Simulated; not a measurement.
**O started on a Zn site in wurtzite ZnO, 96 atoms, charge −1**

All numbers come from an electronic-structure code (PAW, plane waves, no spin–orbit coupling) at the single k point (¼, ¼, ¼) without its symmetry partners. The atoms were relaxed with PBEsol in a fixed cell; other functionals are single points on those atoms unless said otherwise. The valence top and gap of the host come from its small cell on a dense mesh, with the band extrema sought between the mesh points, lined up by the mean potential, PBEsol gap 0.70 eV, HSE06 gap 2.53 eV. The charge correction uses an assumed dielectric constant of 8.3.

Cell: a = 9.690 Å, b = 11.189 Å, c = 10.429 Å, α = 90.00°, β = 90.00°, γ = 90.00°.

Nearest atoms after relaxation, from the placed atom (for vacancies from the middle of the vacant sites): O at 2.20 Å, O at 2.21 Å, O at 2.22 Å, O at 2.23 Å, Zn at 3.16 Å, Zn at 3.17 Å, Zn at 3.18 Å, Zn at 3.19 Å.

Chemical potentials μ are those of reference phases of the elements at zero temperature by the same functional (the usual solids, diamond for C, grey Sn, and the molecules H2, N2, O2, F2, Cl2, Br2 and S8).

| functional | E(defect) − E(host) − Σ nμ + q·E_VBM (eV) | monopole (eV) | alignment (eV) | formation energy at E_F = VBM (eV) | moment (μB) | wall time, shared host |
| --- | --- | --- | --- | --- | --- | --- |
| PBEsol | 7.15 | 0.24 | 0.12 | 7.51 | 3.0 | 6.9 s on NVIDIA GB200 (relaxation) |
| HSE06 | 9.21 | 0.24 | 0.11 | 9.56 | 3.0 | 76 s on NVIDIA GB200 |

HSE06 one-electron levels near the gap (the ten most localised at most), from the host's valence top, not corrected for the charge's images:

| level (eV) | spin | filling | atoms sharing it | element of the atom with most weight |
| --- | --- | --- | --- | --- |
| -0.25 | up | 1.00 | 34.2 | spread |
| -0.18 | up | 1.00 | 57.9 | spread |
| -0.15 | down | 1.00 | 61.3 | spread |
| -0.12 | up | 1.00 | 58.7 | spread |
| -0.07 | down | 1.00 | 59.2 | spread |
| 0.34 | down | 1.00 | 8.3 | O |

All elements are taken at their own reference at once; growth conditions shift these energies, within the limits that competing phases set.

One k point and a cell of this size can leave errors of several tenths of an eV in such numbers.
